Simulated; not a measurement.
The calculation used DFT PBE, scalar-relativistic, plane waves, PAW. Settings: cutoff 420 eV, Γ-centred meshes spaced at most about 0.3 Å⁻¹, and about 0.25 Å⁻¹ or finer for metals (2π included), Gaussian smearing. No spin polarisation.

The zero of energy is the elements' standard structures at the same level; no fitted shifts are applied.

Temperature and zero-point effects are left out. Only the structures computed here compete, so a lower one can exist. The reference form of As is held partly by dispersion forces, which this level lacks.

A search for AlGa3As2 gave 4 distinct relaxed structures. Coordination counts As atoms around Al and Ga (those within 1.25 times the shortest such distance or 1.15 times the sum of covalent radii; the shortest distance is added where it is long for a bond). Cells relaxed within their symmetry can be saddle points.

Q: Which structure of AlGa3As2 came out lowest?

A: The one with space group R-3m (No. 166), reached from: NaCu3Te2 type (R-3m). It has a = 3.844 Å, c = 28.280 Å, 20.1 Å³/atom, no gap on the mesh. Al has 6 As at 2.66 Å and 2 Ga at 2.97 Å; Ga on a site of symmetry -3m is surrounded by 6 Ga at 2.82 Å; Ga on a site of symmetry 3m has 3 As at 2.68 Å, 3 Ga at 2.82 Å and 1 Al at 2.97 Å; As is surrounded by 3 Al at 2.66 Å and 3 Ga at 2.68 Å. Its energy over the elements is −0.07 eV/atom. A negative formation energy is needed for stability but isn't enough: competing phases decide. An observed structure of this formula, if there is one, may be missing.

```cif
data_structure
_symmetry_space_group_name_H-M 'P 1'
_symmetry_Int_Tables_number 1
_cell_length_a 9.6844
_cell_length_b 9.6844
_cell_length_c 9.6844
_cell_angle_alpha 22.895
_cell_angle_beta 22.895
_cell_angle_gamma 22.895
_cell_volume 120.63
loop_
_atom_site_label
_atom_site_type_symbol
_atom_site_fract_x
_atom_site_fract_y
_atom_site_fract_z
_atom_site_occupancy
Al1 Al 0.50000 0.50000 0.50000 1
Ga1 Ga 0.00000 0.00000 0.00000 1
Ga2 Ga 0.39484 0.39484 0.39484 1
Ga3 Ga 0.60516 0.60516 0.60516 1
As1 As 0.78124 0.78124 0.78124 1
As2 As 0.21876 0.21876 0.21876 1
```

Q: How much higher is the R-3m structure with 20.3 Å³/atom and coordination Al 6 from 3.0 Å, Ga 2 from 2.9 Å (reached from: Dy2Fe3Ni type (R-3m))?

A: 0.34 eV/atom. It has no gap on its mesh.

Q: How much higher is the P6/mmm structure with 22.8 Å³/atom and coordination Al 6 from 3.7 Å, Ga 4 (reached from: LaB2Ir3 type (P6/mmm))?

A: 0.36 eV/atom. It has no gap on its mesh.

Some types were kept out of the candidates beforehand, so the set may lack a known form.
